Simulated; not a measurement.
LaSb, DFT, PBE, all-electron LAPW, Dirac equation with spin-orbit coupling, run on 1 thread of Arm Neoverse V2 on a shared host.

The structure comes from a relaxation in the same program, started in the rocksalt type, and has space group Fm-3m. Whether it is a known phase or the ground state wasn't checked.

Command: `dft run input.yaml --threads 1 --pin off --max-ram 2048MiB --backend cpu --events-out ev --progress --plain --runs-dir out`

```yaml
crystal:
  lattice:
    - [0.0, 3.2752832364, 3.2752832364]
    - [3.2752832364, 0.0, 3.2752832364]
    - [3.2752832364, 3.2752832364, 0.0]
  atoms:
    - { symbol: La, position: [0.0, 0.0, 0.0] }
    - { symbol: Sb, position: [0.5, 0.5, 0.5] }
kpoints:
  mp_grid: { grid: [11, 11, 11] }
  band_path:
    path:
      - [0.0, 0.0, 0.0]
      - [0.5, 0.0, 0.5]
      - [0.625, 0.25, 0.625]
      - [0.375, 0.375, 0.75]
      - [0.0, 0.0, 0.0]
      - [0.5, 0.5, 0.5]
      - [0.5, 0.25, 0.75]
      - [0.5, 0.0, 0.5]
    npoints: 5
scf:
  occupations: { method: fermi_dirac, width: 0.03 }
hamiltonian:
  xc: pbe
  pseudopotentials: { kind: all_electron, lapw: { basis_error: 0.0005 } }
output:
  forces: true
  stress: true
  eigenvalues: true
magnetization:
  noncollinear: true
  spin_orbit: true
```

How large is the problem that the program sets up?

56 irreducible k-points, 339 plane waves at Γ, 64 bands.

About how long does it take, and how much memory does it use?

3.2 min of wall time for 10 SCF iterations, with a peak of 0.68 GiB. Times on shared machines scatter by tens of per cent.

And the same cell and mesh by frozen-core PAW, asked for forces, stress, eigenvalues, efg, noncollinear, spin_orbit and the same band path, on the same hardware?

45 s, peak memory 0.82 GiB.
